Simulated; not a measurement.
## Trial structures of PdWSe₃: starts and ends

These are results of DFT PBE, scalar-relativistic, plane waves, PAW, not measurements. Settings: cutoff 420 eV, Γ-centred meshes spaced at most about 0.3 Å⁻¹, and about 0.25 Å⁻¹ or finer for metals (2π included), Gaussian smearing. Collinear spin in cells that started with moments and kept them past the coarse steps, no spin elsewhere.

Each guess was relaxed in cell and atoms at zero pressure, within the symmetry of its start. Temperature and zero-point effects are left out. Coordination counts Se atoms around Pd and W (those within 1.25 times the shortest such distance or 1.15 times the sum of covalent radii, 1.27 where that leaves under three; a plus sign parts nearer from farther groups; the shortest distance is added where it exceeds 1.18 times the sum of covalent radii).

```tsv
guess	made from	start group	V start (Å³/atom)	end group	V end (Å³/atom)	coordination at the end	gap on mesh (eV)	largest moment (μB)	E over the lowest end (meV/atom)
1	random cell	P6/mmm	27.9	P6/mmm	27.3	Pd 6, W 12 from 3.8 Å	0	2.2	1198
2	RbNO3 type	R32	29.6	R32	22.2	Pd 3, W 6	0	-	0
3	random cell	P-6m2	23.1	P-6m2	20.1	Pd 2+3, W 2+3	0	-	149
4	Ca3GeN type	Pm-3m	25.5	Pm-3m (cubic perovskite)	23.7	Pd 12 from 3.5 Å, W 6	0	-	328
5	Cr3IrN type	P4/mmm	23.0	?	?	?	?	?	?
```

Guess 5 as it starts:

```
CELL_PARAMETERS angstrom
4.85425 0.00000 0.00000
0.00000 4.85425 0.00000
0.00000 0.00000 4.87747
ATOMIC_POSITIONS crystal
Pd 0.50000 0.50000 0.50000
W 0.00000 0.00000 0.00000
Se 0.50000 0.50000 0.00000
Se 0.00000 0.50000 0.50000
Se 0.50000 0.00000 0.50000
```

Problem. Fill in the missing row: what does this guess relax into, and where does it rank?

Solution. It ends in the cubic perovskite type, space group Pm-3m (No. 221), with a = 4.787 Å, 21.9 Å³/atom and no gap, without spin. It lies 1.09 eV/atom over the lowest end, above guess 4 and below guess 1. Counting Se atoms around Pd and W, this end has Pd 6, W 12 from 3.4 Å and the lowest (guess 2) has Pd 3, W 6.

```cif
data_structure
_symmetry_space_group_name_H-M 'Pm-3m'
_symmetry_Int_Tables_number 221
_cell_length_a 4.7875
_cell_length_b 4.7875
_cell_length_c 4.7875
_cell_angle_alpha 90.000
_cell_angle_beta 90.000
_cell_angle_gamma 90.000
_cell_volume 109.73
loop_
_atom_site_label
_atom_site_type_symbol
_atom_site_symmetry_multiplicity
_atom_site_Wyckoff_symbol
_atom_site_fract_x
_atom_site_fract_y
_atom_site_fract_z
_atom_site_occupancy
Pd1 Pd 1 b 0.50000 0.50000 0.50000 1
W1 W 1 a 0.00000 0.00000 0.00000 1
Se1 Se 3 c 0.50000 0.50000 0.00000 1
```

Energies over the elements count from the elements' standard structures at the same level, with no fitted energy shifts.

Problem. Is the lowest end bound against the elements?

Solution. No: its formation energy is +0.20 eV/atom. It can't be a ground state, since the elements alone are lower.

These runs have no spin–orbit coupling, which can matter for W. A magnetic state wasn't ruled out in cells without spin, among them R32. The reference form of Se is held partly by dispersion forces, which this level lacks. Another magnetic order may lie lower. Cells relaxed within their symmetry can be saddle points. A lower structure may well exist outside this small set. Some structure types and database cells were kept out of the candidates from the start, so a known form may be missing.

Timing: 5 of the runs behind this (PBE cell relaxation; inputs of 5 atoms) took 45 s to 6.2 min of wall time each (median 2.2 min), on one thread of Arm Neoverse V1. Launch command: `dft run input.yaml --threads 1 --pin off --max-ram 2560MiB --backend cpu --events-out ev --progress --plain --runs-dir out`. The hosts were shared, and the program was a development build.
